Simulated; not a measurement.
Wurtzite CdO: a band-structure calculation in a PAW code (PBE). The geometry is the r2SCAN minimum.

```yaml
crystal:
  lattice:
    - [3.6500693579, 0.0, 0.0]
    - [-1.825034679, 3.1610527895, 0.0]
    - [0.0, 0.0, 5.6349871057]
  atoms:
    - { symbol: Cd, position: [0.3333333333, 0.6666666667, -0.0094810667] }
    - { symbol: Cd, position: [0.6666666667, 0.3333333333, 0.4905189333] }
    - { symbol: O, position: [0.3333333333, 0.6666666667, 0.3844810667] }
    - { symbol: O, position: [0.6666666667, 0.3333333333, 0.8844810667] }
kpoints:
  mp_grid: { grid: [12, 12, 4] }
  band_path:
    path:
      - [[0.0, 0.0, 0.0], [0.5, 2.702837666162e-17, -2.845533124503e-34], [0.3333333333333, 0.3333333333333, -1.897022083002e-34], [0.0, 0.0, 0.0], [8.131325118901e-52, -4.06566255945e-52, 0.5], [0.5, 2.702837666162e-17, 0.5], [0.3333333333333, 0.3333333333333, 0.5], [8.131325118901e-52, -4.06566255945e-52, 0.5]]
      - [[0.5, 2.702837666162e-17, 0.5], [0.5, 2.702837666162e-17, -2.845533124503e-34]]
      - [[0.3333333333333, 0.3333333333333, 0.5], [0.3333333333333, 0.3333333333333, -1.897022083002e-34]]
    npoints: 10
hamiltonian:
  xc: pbe
scf:
  occupations: { method: fermi_dirac, width: 0.02 }
  n_extra_bands: 5
output:
  forces: true
  stress: true
  eigenvalues: true
```

Some lines of the output have been replaced by numbered gaps.
```
scf.n_extra_bands = 5 over 26 filled bands (N_el = 52.0): the run solves 31 bands
Pseudopotential: Cd, paw, valence charge 20, recommended cutoff 420 eV (normal)
Pseudopotential: O, paw, valence charge 6, recommended cutoff 420 eV (normal)
Functional definition: PBE
Crystal: 4 atoms, lattice volume = 65.017 Å³
[1]
Symmetry: 12 space group operations
Space group: P63mc (ITA 186)
k-points: 57 of 576 (time reversal used)
Free energy (F): -17642.841047 eV
Internal energy: -17642.840865 eV  (E = F + TS)
E sigma→0 (E₀):  -17642.840956 eV
Entropy (-TS):   -0.000182 eV (-0.046 meV/atom)
[2]
--- Forces (eV/Å), atoms counted from 1 ---
  atom   1  Cd      0.00000      0.00000    -0.00370
  atom   2  Cd      0.00000      0.00000    -0.00370
  atom   3  O       0.00000      0.00000      0.00368
  atom   4  O       0.00000      0.00000      0.00368
--- Stress (GPa, compression-positive) ---
[3]
--- Band table (eV; the first three rows and the last of 57) ---
[4]
```

The rows of the band table are 0: (0, 0, 0) = Γ, 1: (0, 0, 1/4), 2: (0, 0, -1/2) = A, 56: (1/3, 1/3, -1/2) = H.

Question: Give the withheld lines. They hold the stress, the Fermi energy and the band table, cutoff and plane waves at Γ.

Answer:
```
[1]
Basis set: ecut = 420 eV, 1255 PW (Γ)
[2]
Fermi energy:    8.933258 eV
[3]
        3.681697       0.000000       0.000000
        0.000000       3.681697       0.000000
        0.000000       0.000000       3.779730
  P = ⅓ Tr σ = 3.7144 GPa (37.144 kbar)
[4]
  k-point 0: bands = […, 4.9992, 8.2833, 8.2833, 8.6979, 8.8229, 8.9208, 8.9208, 12.9709, 15.7548, 20.5455, …]
  k-point 1: bands = […, 5.6857, 7.7625, 8.3796, 8.3796, 8.8308, 8.8308, 9.9600, 12.4438, 16.3746, 20.4274, …]
  k-point 2: bands = […, 6.7802, 6.7802, 8.6080, 8.6080, 8.6080, 8.6080, 11.2863, 11.2863, 18.0029, 18.0029, …]
  k-point 56: bands = […, 5.5148, 5.5148, 6.6454, 6.6454, 8.0473, 8.0473, 15.6241, 15.6241, 16.0295, 16.0295, …]
```
The trailing digits, and the zero of the energies, depend on the potentials and thresholds.

PBE gives a gap of zero: filled and empty bands touch at Γ. The gap is the least over the mesh and the extra points. At this geometry PBE finds +3.71 GPa, compression counted positive: its own equilibrium volume is larger.

Command: `dft run input.yaml --threads 4 --pin off --max-ram 7372MiB --backend cpu --events-out ev --progress --plain --runs-dir out`. It took 3.1 s on 4 threads of Intel(R) Xeon(R) Platinum 8488C (Sapphire Rapids), on a shared host; peak host memory 0.44 GiB.

(Calculated; spin-unpolarised; the phase may be known or hypothetical.)

Spin-orbit coupling is left out.
